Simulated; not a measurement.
**Equation of state of iridium, fcc**

The calculation used DFT, PBE, plane waves (420 eV) with PAW, scalar-relativistic.

The cell is scaled uniformly from the relaxed one, with fractional coordinates and shape fixed. Energies are extrapolated to zero smearing, pressures are those at the given smearing. Magnetic state: spin not included.

```tsv
V (Å³/atom)	E − E₀ (meV/atom)	P (GPa)
12.772	286.4	60.84
13.353	114.9	35.42
13.933	25.3	15.46
14.514	0.0	-0.20
15.095	25.1	-12.45
15.675	89.6	-22.00
16.256	184.7	-29.39
```

Task: Fit a third-order Birch-Murnaghan equation.

Result: V₀ = 14.49 Å³/atom, B₀ = 348 GPa, B₀′ = 5.1.

Run times: 7 timed runs behind this (PBE equation of state) took 3.5 to 6 s of wall time each (median 4.3 s), on one thread (processor not recorded). The program was a development build.
